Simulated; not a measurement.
An input:

```yaml
crystal:
  lattice:
    - [0.0, 2.5158775227, 2.5158775227]
    - [2.5158775227, 0.0, 2.5158775227]
    - [2.5158775227, 2.5158775227, 0.0]
  atoms:
    - { symbol: Bi, position: [0.0, 0.0, 0.0] }
hamiltonian:
  xc: pbe
  pseudopotentials:
    kind: paw
    paw:
      Bi: "pseudopotentials/Bi.paw"
basis:
  ecutwfc: 420
  fft_grid_basis: typed
kpoints:
  mp_grid: { grid: [18, 18, 18], shift: [0, 0, 0] }
magnetization:
  spin_polarized: false
scf:
  occupations: { method: fermi_dirac, width: 0.1 }
```

and its output:

```
Engine: dft, x86_64-unknown-linux-gnu
Pseudopotentials: kind: paw
Pseudopotential: Bi, paw, valence charge 15, recommended cutoff 420 eV (normal) 
Functional definition: PBE
  parameter kappa = 0.804
  parameter beta = 0.06672455060314922
  exchange = pbe_x(kappa = kappa, mu = beta*pi^2/3)
  correlation = pbe_c(beta = beta)
Crystal: 1 atoms, lattice volume = 31.849 Å³
Basis set: ecut = 420 eV, 609 PW (Γ)
Bands: 12, of which v1, the nominal top of the filled ones, is band 8 counted from 1 (7 counted from 0)
Symmetry: 48 space group operations
Space group: Fm-3m (ITA 225), of the structure as read, at distance tolerance 3.2e-5 Å
k-points: 195 of 5832
Non-local potential: Bi, projectors of the file, l = 0: 2, l = 1: 2, l = 2: 2, l = 3: 2
PAW form: soft (Blöchl's): semilocal exchange-correlation on the pseudo side does not see the compensation charge
PAW one-centre angular grid: Bi, 590 points (default); XC on 64 Gauss nodes
Initial density: superposition of atomic densities (neutral atoms: chi_scale 0, normalization atom), corrected by the library's trained network
Initial wavefunctions: pseudopotential atomic-orbital guess
Functional: x = pbe(κ = 0.804, μ = 0.2195149727645171), c = pbe(β = 0.06672455060314922)
SCF iter   1: F=—  HF=-12396.378078 eV  |F-HF|=—  |Δ(HF+E_count)|=         —  Δρ=1.00e-3  dr2=2.15e-4  ethr=1.77e-3  ⟨swp⟩=5.1  Hψ=13329  notcnv=0
SCF iter   2: F=—  HF=-12396.377566 eV  |F-HF|=—  |Δ(HF+E_count)|=   5.12e-4  Δρ=4.69e-4  dr2=3.64e-5  ethr=1.43e-6  ⟨swp⟩=2.4  Hψ=5503  notcnv=0
SCF iter   3: F=—  HF=-12396.377608 eV  |F-HF|=—  |Δ(HF+E_count)|=   4.17e-5  Δρ=2.12e-4  dr2=7.83e-6  ethr=2.43e-7  ⟨swp⟩=1.9  Hψ=2581  notcnv=0
iter 4 did not close the SCF: its close was put off for the readings that it lacked (scf_convergence_deferred on its scf_iter line)
SCF iter   4: F=-12396.377620 eV  HF=-12396.377620 eV  |F-HF|=1.71e-8  |Δ(HF+E_count)|=   1.27e-5  Δρ=1.19e-5  dr2=2.55e-8  ethr=5.22e-8  ⟨swp⟩=2.0  Hψ=2735  notcnv=0
iter 5 did not close the SCF: its close was put off for the readings that it lacked (scf_convergence_deferred on its scf_iter line)
SCF iter   5: F=-12396.377620 eV  HF=-12396.377620 eV  |F-HF|=1.25e-9  |Δ(HF+E_count)|=   5.50e-9  Δρ=2.66e-6  dr2=1.29e-9  ethr=1.70e-10  ⟨swp⟩=2.1  Hψ=3815  notcnv=0
SCF iter   6: F=-12396.377620 eV  HF=-12396.377620 eV  |F-HF|=6.18e-11  |Δ(HF+E_count)|=  5.60e-10  Δρ=4.85e-7  dr2=5.24e-11  ethr=8.62e-12  ⟨swp⟩=1.0  Hψ=6725  notcnv=0
SCF 1 converged in 6 iterations: F = -12396.377620 eV  dr2 = 5.24e-11
SCF converged after 6 iterations
Free energy (F): -12396.377620 eV
Harris-Foulkes:  -12396.377620 eV  (|F-HF|=6.18e-11)
Internal energy: -12396.351475 eV  (E = F + TS)
E sigma→0 (E₀):  -12396.364548 eV
Entropy (-TS):   -0.026145 eV (-26.145 meV/atom)
Fermi energy:    11.489557 eV
--- Per-component energies (eV) ---
  E_band       = -87.314511
  E_kinetic    = 301.648175
  E_local      = -1416.464240  (includes V_loc(G=0)·N_el)
  E_nonlocal   = 559.993933
  E_hartree    = 448.808646
  E_xc         = -151.301550
  E_vxc        = -144.224252  (∫ρ·V_xc dr)
  E_paw        = -10662.951895  (= ΣΔE_a)
  E_vpaw       = -285.884708  (= ΣTr[D̂ρ^β])
  E_aug_tail   = -0.000428  (compensation charges beyond the density's cutoff)
  E_ewald      = -1476.084116
  E_smearing   = -0.026145  (= −TS)
  E_closure    = 0.000000  (closes the sum)
  Σ components = -12396.377620   (vs F -12396.377620, Δ=0.00e0)
```

Command:

```sh
dft run input.yaml --threads 1 --pin off --max-ram 3584MiB --backend cpu --events-out ev --progress --plain --runs-dir out
```

On 1 thread of Intel(R) Xeon(R) Platinum 8259CL CPU @ 2.50GHz (Skylake/Cascade Lake) (shared host) this took about 5 s of wall time and 4.4 s of CPU time.
